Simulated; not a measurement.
# Relaxing lithium (hcp)

Computed with an electronic-structure code, DFT, revPBE, plane waves (420 eV) with PAW, scalar-relativistic. The PAW files were generated under PBE, with cores re-solved for the functional.

k-point mesh 12×12×6, Fermi-Dirac smearing 0.1 eV, no spin polarisation. Cell and atoms relax.

Starting structure:

```cif
data_structure
_symmetry_space_group_name_H-M 'P 1'
_symmetry_Int_Tables_number 1
_cell_length_a 3.1264
_cell_length_b 3.1264
_cell_length_c 5.1055
_cell_angle_alpha 90.000
_cell_angle_beta 90.000
_cell_angle_gamma 120.000
_cell_volume 43.22
loop_
_atom_site_label
_atom_site_type_symbol
_atom_site_fract_x
_atom_site_fract_y
_atom_site_fract_z
_atom_site_occupancy
Li1 Li 0.33333 0.66667 0.25000 1
Li2 Li 0.66667 0.33333 0.75000 1
```

Q: What cell does the relaxation end in?

A: P6_3/mmc with a = 3.105 Å, c = 5.065 Å (c/a = 1.631); 21.14 Å³ per atom against 21.61 at the start (-2.2 %).

Q: How much energy does the relaxation gain?

A: 0.4 meV per atom.

Path of the relaxation (the plane waves are chosen anew near the end, which can shift the energy a little):

| step | E − E(final) (meV/atom) | V (Å³/atom) | P (GPa) | max force (eV/Å) |
| --- | --- | --- | --- | --- |
| 0 | 0.39 | 21.609 | -0.27 | 0.000 |
| 1 | 0.10 | 21.380 | -0.14 | 0.000 |
| 2 | 0.00 | 21.141 | 0.00 | 0.000 |
| 3 | 0.00 | 21.141 | 0.00 | 0.000 |

Cost: the revPBE relaxation behind this (2 atoms in its input) needed 2 s on 2 threads (processor not recorded). The program was a development build.
